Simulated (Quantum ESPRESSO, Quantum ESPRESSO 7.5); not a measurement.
## 2H-WSe2, 2 layers, AA' stacking against a metal electrode, stepped through the charge of the slab

What law, if any, do the results for 2H-WSe2, 2 layers, AA' stacking against a metal electrode follow against the charge of the slab?

Main program and level: Quantum ESPRESSO 7.5; plane-wave DFT, PBE, GBRV ultrasoft pseudopotentials (geometry by pw.x at PBE-D3(BJ), GBRV ultrasoft).

## (1) Starting point

The cell holds 6 atoms: 4 Se and 2 W. Its edges and angles: a = 3.320 Å, b = 3.320 Å, c = 26.681 Å, α = 90.0°, β = 90.0°, γ = 120.0°. It derives from WSe2. Vacuum lies along c.

Set-up: The slab is relaxed neutral under PBE-D3(BJ), then held. ESM with bc3: vacuum below and a metal electrode about 6 Å above the top atoms. Fermi-Dirac smearing of 0.004 Ry and a dense mesh. Charges are set per cell from the starting area.

Members 2, 3, 4.5, 6, 7 and 8 took the same steps and show in the table alone.

## (2) Variable-cell relaxation of the reference

What the set-up leaves free in this member is relaxed.

ref.relax.in

```
&control
  prefix = 'ref.relax'
  outdir = './out'
  pseudo_dir = './pseudo'
  nstep = 80
  forc_conv_thr = 0.0004
  calculation = 'vc-relax'
  etot_conv_thr = 1e-06
/
&system
  ibrav = 0
  nat = 6
  ntyp = 2
  ecutwfc = 50
  ecutrho = 250
  vdw_corr = 'grimme-d3'
  dftd3_version = 4
  occupations = 'smearing'
  smearing = 'fd'
  degauss = 0.004
/
&electrons
  conv_thr = 1e-09
  mixing_beta = 0.4
  electron_maxstep = 120
  mixing_mode = 'plain'
/
&ions
/
&cell
  cell_dofree = '2Dxy'
  press_conv_thr = 0.3
/
ATOMIC_SPECIES
  Se  78.9710  se_pbe_v1.uspp.F.UPF
  W   183.8400  w_pbe_v1.2.uspp.F.UPF
CELL_PARAMETERS angstrom
  3.32000000000000 0.00000000000000 0.00000000000000
  -1.66000000000000 2.87520434056434 0.00000000000000
  0.00000000000000 0.00000000000000 26.68069586780981
ATOMIC_POSITIONS crystal
  Se  0.333333333300 0.666666666700 0.299842254476
  W   0.000000000000 0.000000000000 0.369936901791
  Se  0.333333333300 0.666666666700 0.440031549105
  Se  0.000000000000 0.000000000000 0.559968450895
  W   0.333333333300 0.666666666700 0.630063098209
  Se  0.000000000000 0.000000000000 0.700157745524
K_POINTS automatic
  12 12 1 0 0 0
```

Command:

```bash
$ OMP_NUM_THREADS=1 mpirun -n 4 pw.x -nk 4 -in ref.relax.in > ref.relax.out
```

The program printed:

```text
Program PWSCF v.7.5 starts
[citation notice left out]

     Parallel version (MPI & OpenMP), running on       4 processor cores
     Number of MPI processes:                 4
     Threads/MPI process:                     1

     MPI processes distributed on     1 nodes
[...]
Current dimensions of program PWSCF are:
     Max number of different atomic species (ntypx) = 10
     Max number of k-points (npk) =  40000
     Max angular momentum in pseudopotentials (lmaxx) =  4
     Message from routine setup:
     using ibrav=0 with symmetry is DISCOURAGED, use correct ibrav instead

     K-points division:     npool     =       4
     Subspace diagonalization in iterative solution of the eigenvalue problem:
     a serial algorithm will be used

     G-vector sticks info
     --------------------
     sticks:   dense  smooth     PW     G-vecs:    dense   smooth      PW
     Sum         673     547    163               114697    82121   13571

     Using Slab Decomposition

     bravais-lattice index     =            0
     lattice parameter (alat)  =       6.2739  a.u.
     unit-cell volume          =    1718.7019 (a.u.)^3
     number of atoms/cell      =            6
     number of atomic types    =            2
     number of electrons       =        52.00
     number of Kohn-Sham states=           31
     kinetic-energy cutoff     =      50.0000  Ry
     charge density cutoff     =     250.0000  Ry
     scf convergence threshold =      1.0E-09
     mixing beta               =       0.4000
     number of iterations used =            8  plain     mixing
     energy convergence thresh.=      1.0E-06
     force convergence thresh. =      4.0E-04
     press convergence thresh. =      3.0E-01
     Exchange-correlation= SLA  PW   PBE  PBE
                           (   1   4   3   4   0   0   0)
     nstep                     =           80

     celldm(1)=   6.273891  celldm(2)=   0.000000  celldm(3)=   0.000000
     celldm(4)=   0.000000  celldm(5)=   0.000000  celldm(6)=   0.000000

     crystal axes: (cart. coord. in units of alat)
               a(1) = (   1.000000   0.000000   0.000000 )
               a(2) = (  -0.500000   0.866025   0.000000 )
               a(3) = (   0.000000   0.000000   8.036354 )

     reciprocal axes: (cart. coord. in units 2 pi/alat)
               b(1) = (  1.000000  0.577350 -0.000000 )
               b(2) = (  0.000000  1.154701  0.000000 )
               b(3) = (  0.000000 -0.000000  0.124435 )

     PseudoPot. # 1 for Se read from file:
     ./pseudo/se_pbe_v1.uspp.F.UPF
     Pseudo is Ultrasoft + core correction, Zval =  6.0
     Generated by new atomic code, or converted to UPF format
     Using radial grid of  877 points,  6 beta functions with:
                l(1) =   0
                l(2) =   0
                l(3) =   1
                l(4) =   1
                l(5) =   2
                l(6) =   2
     Q(r) pseudized with  8 coefficients,  rinner =    1.300   1.300   1.300
                                                       1.300   1.300

     PseudoPot. # 2 for W  read from file:
     ./pseudo/w_pbe_v1.2.uspp.F.UPF
     Pseudo is Ultrasoft + core correction, Zval = 14.0
     Generated by new atomic code, or converted to UPF format
     Using radial grid of  923 points,  8 beta functions with:
                l(1) =   0
                l(2) =   0
                l(3) =   0
                l(4) =   1
                l(5) =   1
                l(6) =   2
                l(7) =   2
                l(8) =   3
     Q(r) pseudized with  6 coefficients,  rinner =    1.350   1.350   1.350
                                                       1.350   1.350   1.350
                                                       1.350

     atomic species   valence    mass     pseudopotential
     Se                6.00    78.97100     Se( 1.00)
     W                14.00   183.84000     W ( 1.00)

     12 Sym. Ops., with inversion, found ( 6 have fractional translation)

   Cartesian axes

     site n.     atom                  positions (alat units)
         1        Se     tau(   1) = (  -0.0000000   0.5773503   2.4096386  )
         2        W      tau(   2) = (   0.0000000   0.0000000   2.9729440  )
         3        Se     tau(   3) = (  -0.0000000   0.5773503   3.5362494  )
         4        Se     tau(   4) = (   0.0000000   0.0000000   4.5001048  )
         5        W      tau(   5) = (  -0.0000000   0.5773503   5.0634102  )
         6        Se     tau(   6) = (   0.0000000   0.0000000   5.6267156  )

     --------------------------------------------
     DFT-D3 Dispersion Correction (3-body terms):
     --------------------------------------------
       Reference C6 values for interpolation:

         atom   Coordination number   C6
         Se         0.000           427.35
         Se         0.990           427.57
         Se         1.981           421.05
         W          0.000          1628.72
         W          1.929          1086.81
         W         10.915           796.19

       Values used:

         atom   Coordination number  R0_AB[au]  C6      C8
         Se         3.683            3.332    421.05  29958.36
         W          8.392            3.766    796.19 128250.55
         Se         3.790            3.332    421.05  29958.36
         Se         3.790            3.332    421.05  29958.36
         W          8.392            3.766    796.19 128250.55
         Se         3.683            3.332    421.05  29958.36

         Molecular C6 ( Ry / a.u.^6 ) =     19173.74

     number of k points=    19  Fermi-Dirac smearing, width (Ry)=  0.0040
                       cart. coord. in units 2pi/alat
        k(    1) = (   0.0000000   0.0000000   0.0000000), wk =   0.0138889
        k(    2) = (   0.0000000   0.0962250   0.0000000), wk =   0.0833333
        k(    3) = (   0.0000000   0.1924501   0.0000000), wk =   0.0833333
        k(    4) = (   0.0000000   0.2886751   0.0000000), wk =   0.0833333
        k(    5) = (   0.0000000   0.3849002   0.0000000), wk =   0.0833333
        k(    6) = (   0.0000000   0.4811252   0.0000000), wk =   0.0833333
        k(    7) = (   0.0000000  -0.5773503   0.0000000), wk =   0.0416667
        k(    8) = (   0.0833333   0.1443376   0.0000000), wk =   0.0833333
        k(    9) = (   0.0833333   0.2405626   0.0000000), wk =   0.1666667
        k(   10) = (   0.0833333   0.3367877   0.0000000), wk =   0.1666667
[...]
k(   19) = (   0.3333333   0.5773503   0.0000000), wk =   0.0277778

     Dense  grid:   114697 G-vectors     FFT dimensions: (  36,  36, 256)

[...]
per-process dynamical memory:   142.8 Mb

     Self-consistent Calculation

     iteration #  1     ecut=    50.00 Ry     beta= 0.40
     Davidson diagonalization with overlap
     ethr =  1.00E-06,  avg # of iterations = 11.5

     negative rho (up, down):  1.382E-01 0.000E+00

     total cpu time spent up to now is      112.2 secs

     total energy              =    -493.08723349 Ry
     estimated scf accuracy    <       0.00750119 Ry

[...]
iteration # 13     ecut=    50.00 Ry     beta= 0.40
[...]
negative rho (up, down):  1.381E-01 0.000E+00

[...]
End of self-consistent calculation

[...]
the Fermi energy is     3.4385 ev

!    total energy              =    -493.09023513 Ry
     estimated scf accuracy    <          1.2E-11 Ry
     smearing contrib. (-TS)   =      -0.00000013 Ry
     internal energy E=F+TS    =    -493.09023500 Ry

     The total energy is F=E-TS. E is the sum of the following terms:
     one-electron contribution =   -2505.11658741 Ry
     hartree contribution      =    1258.76918085 Ry
     xc contribution           =    -201.29475929 Ry
     ewald contribution        =     954.71472965 Ry
     DFT-D3 Dispersion         =      -0.16279880 Ry

     convergence has been achieved in  13 iterations

     negative rho (up, down):  1.381E-01 0.000E+00

     Forces acting on atoms (cartesian axes, Ry/au):

     atom    1 type  1   force =    -0.00000000    0.00000000    0.04024061
     atom    2 type  2   force =     0.00000000    0.00000000    0.00170519
     atom    3 type  1   force =    -0.00000000    0.00000000   -0.03787648
     atom    4 type  1   force =    -0.00000000    0.00000000    0.03787648
     atom    5 type  2   force =     0.00000000    0.00000000   -0.00170519
     atom    6 type  1   force =     0.00000000    0.00000000   -0.04024061

     Total force =     0.078190     Total SCF correction =     0.000007

     Computing stress (Cartesian axis) and pressure

     negative rho (up, down):  1.381E-01 0.000E+00
          total   stress  (Ry/bohr**3)                   (kbar)     P=      -23.79
  -0.00006763  -0.00000000   0.00000000           -9.95       -0.00        0.00
  -0.00000000  -0.00006763   0.00000000           -0.00       -9.95        0.00
   0.00000000   0.00000000  -0.00034988            0.00        0.00      -51.47

     Energy error            =      2.9E-02 Ry
     Gradient error          =      4.0E-02 Ry/Bohr
     Cell gradient error     =      9.9E+00 kbar

     number of scf cycles    =   3
     number of bfgs steps    =   2

     enthalpy           old  =    -493.0610030955 Ry
     enthalpy           new  =    -493.0902351329 Ry

     CASE: enthalpy          _new < enthalpy          _old

     new trust radius        =       0.1168657060 bohr
     new conv_thr            =       0.0000000010 Ry

     new unit-cell volume =   1641.86186 a.u.^3 (   243.29883 Ang^3 )
     density =      4.66539 g/cm^3

CELL_PARAMETERS (angstrom)
   3.244935842   0.000000000   0.000000000
  -1.622467921   2.810196873   0.000000000
   0.000000000   0.000000000  26.680695868

ATOMIC_POSITIONS (crystal)
Se               0.3333333333        0.6666666667        0.3064008439
W               -0.0000000000        0.0000000000        0.3700409654
Se               0.3333333333        0.6666666667        0.4337245506
Se               0.0000000000        0.0000000000        0.5662754494
W                0.3333333333        0.6666666667        0.6299590346
Se               0.0000000000        0.0000000000        0.6935991561

[...]
NEW-OLD atomic charge density approx. for the potential
     New effective cutoffs (rho, wfc):  261.21   52.33

     negative rho (up, down):  1.377E-01 0.000E+00

     total cpu time spent up to now is      155.5 secs

     per-process dynamical memory:   142.8 Mb

[...]
!    total energy              =    -493.09839597 Ry
[...]
Total force =     0.007905     Total SCF correction =     0.000089
[...]
number of bfgs steps    =   3
[...]
new trust radius        =       0.0217110482 bohr
[...]
!    total energy              =    -493.09911958 Ry
[...]
Total force =     0.007459     Total SCF correction =     0.000075
[...]
number of bfgs steps    =   4
[...]
new trust radius        =       0.0273795354 bohr
[...]
!    total energy              =    -493.09968597 Ry
[...]
Total force =     0.010480     Total SCF correction =     0.000008
[...]
number of bfgs steps    =   5
[...]
new trust radius        =       0.0301174890 bohr
[...]
!    total energy              =    -493.10215631 Ry
[...]
Total force =     0.020761     Total SCF correction =     0.000023
[...]
number of bfgs steps    =  17
[...]
new trust radius        =       0.0809216061 bohr
[...]
Self-consistent Calculation

     iteration #  1     ecut=    50.00 Ry     beta= 0.40
     Davidson diagonalization with overlap
     ethr =  1.00E-06,  avg # of iterations =  9.3

     negative rho (up, down):  1.368E-01 0.000E+00

     total cpu time spent up to now is      796.4 secs

     total energy              =    -493.10113604 Ry
     estimated scf accuracy    <       0.00296258 Ry

[...]
iteration # 11     ecut=    50.00 Ry     beta= 0.40
[...]
negative rho (up, down):  1.369E-01 0.000E+00

[...]
End of self-consistent calculation

          k = 0.0000 0.0000 0.0000 ( 10163 PWs)   bands (ev):

   -71.3593 -71.3593 -35.6107 -35.6107 -35.4762 -35.4762 -35.4762 -35.4762
   -12.2847 -12.1440 -11.0397 -10.8180  -3.9439  -3.3539  -0.1583   0.3049
     0.3049   0.3144   0.3144   1.0357   1.4424   1.4424   1.4723   1.4723
     2.1096   2.8082   5.6400   5.6401   5.6802   5.6802   5.8009

          k =-0.0000 0.0973 0.0000 ( 10187 PWs)   bands (ev):

   -71.3586 -71.3586 -35.6076 -35.6076 -35.4924 -35.4924 -35.4800 -35.4800
   -12.1788 -12.0384 -10.9832 -10.7673  -3.8098  -3.2199  -0.2958  -0.0168
    -0.0006   0.4059   0.4194   0.6377   1.2604   1.2938   1.4266   1.6026
     2.1095   2.6859   5.3993   5.4283   5.4379   5.5187   5.6238

          k =-0.0000 0.1946 0.0000 ( 10192 PWs)   bands (ev):

   -71.3567 -71.3567 -35.5992 -35.5992 -35.5363 -35.5363 -35.4903 -35.4903
   -11.8746 -11.7358 -10.8212 -10.6227  -3.4364  -2.8518  -0.7965  -0.7589
    -0.6541  -0.0429   0.6819   0.7095   0.8388   0.8768   1.1904   1.5258
     2.0079   2.2643   4.7172   4.9968   5.2114   5.3148   5.4629

          k =-0.0000 0.2919 0.0000 ( 10232 PWs)   bands (ev):

   -71.3540 -71.3540 -35.5958 -35.5958 -35.5877 -35.5876 -35.5044 -35.5044
   -11.4147 -11.2818 -10.5783 -10.4089  -2.9536  -2.4332  -1.7022  -1.5811
    -1.1869  -0.8389   0.3629   0.4108   0.7973   1.0645   1.1107   1.1822
     1.6672   1.7378   4.4570   4.8818   5.0381   5.1747   5.3936

          k =-0.0000 0.3892 0.0000 ( 10266 PWs)   bands (ev):

   -71.3514 -71.3514 -35.6547 -35.6547 -35.5761 -35.5761 -35.5184 -35.5184
   -10.8809 -10.7626 -10.3020 -10.1737  -2.9823  -2.7811  -2.1733  -1.8023
    -1.7290  -1.4770  -0.0311   0.0208   0.5014   0.8332   1.3453   1.4136
     1.4797   1.4960   4.6723   4.9526   5.0453   5.0490   5.7770

          k =-0.0000 0.4865 0.0000 ( 10264 PWs)   bands (ev):

   -71.3494 -71.3494 -35.6973 -35.6973 -35.5676 -35.5676 -35.5286 -35.5286
   -10.4138 -10.3226 -10.0682  -9.9887  -3.5859  -3.4264  -2.4508  -2.2943
    -1.7790  -1.4070  -0.2864  -0.2321   0.3893   0.6079   1.4211   1.5660
     1.6269   1.7461   5.0521   5.0977   5.1082   5.3429   6.0700

[...]
-71.3487 -71.3487 -35.6833 -35.68
[key lines of the parts left out:]
total energy              =    -493.10239259 Ry
the Fermi energy is     3.4276 ev
convergence has been achieved in  11 iterations
```

Elapsed: 18 min, on 4 MPI ranks of Arm Neoverse V2, shared host; peak memory 1.4 GiB; 70 min of CPU time.

Step by step (22 of 24):

```
step  energy less that of the first step (eV)  largest force (eV/Å)  volume (Å³)
   1                                   0.0000                2.6178       254.69
   2                                  -0.5900                1.9366       250.38
   3                                  -0.9877                1.0346       246.30
   4                                  -1.0988                0.1267       243.30
   5                                  -1.1086                0.1211       244.60
   6                                  -1.1163                0.1651       246.26
   8                                  -1.1243                0.0544       249.15
   9                                  -1.1245                0.0444       249.20
  10                                  -1.1249                0.0617       249.19
  11                                  -1.1255                0.0803       249.18
  12                                  -1.1264                0.1012       249.16
  13                                  -1.1278                0.1252       249.14
  14                                  -1.1299                0.1531       249.12
  15                                  -1.1330                0.1858       249.09
  16                                  -1.1375                0.2225       249.06
  17                                  -1.1435                0.2586       249.03
  19                                  -1.1531                0.2348       249.08
  20                                  -1.1567                0.1441       249.20
  21                                  -1.1590                0.0319       249.30
  22                                  -1.1591                0.0005       249.31
  23                                  -1.1591                0.0001       249.30
  24                                  -1.1567                0.0002       249.30
```

```
cell as run  before  after  change
      a (Å)   3.320  3.285  -1.1 %
      b (Å)   3.320  3.285  -1.1 %
```

The atoms that moved most (Å, along periodic axes as changes of fractional coordinates times the final cell, across vacuum about the mean position):

```
atom     dx     dy      dz  length
 Se1  0.000  0.000   0.428   0.428
 Se6  0.000  0.000  -0.428   0.428
  W5  0.000  0.000  -0.243   0.243
  W2  0.000  0.000   0.243   0.243
 Se3  0.000  0.000   0.059   0.059
 Se4  0.000  0.000  -0.059   0.059
```

 The last row is no step: it is a fresh SCF in the final cell with a new plane-wave basis, +2 meV from the row before.

This step gave:

- free energy: -6709.0034 eV
- Fermi energy: 3.411 eV

[end of part 1 of 3]

[Logs are printed without paths, hosts, clocks, repeated set-up lines and the standing remarks that a program may print on its own settings, such as how far it seeks lower states.]

[Hosts, paths, dates, database ids (printed as entryN), source tags and the programs' standing remarks are cut or masked in the printed files.]

[Maps of the electrostatic potential energy from the unnamed code leave out the sawtooth potential of an applied field or a dipole correction, so their vacuum need not be flat; planar profiles and work functions include it.]
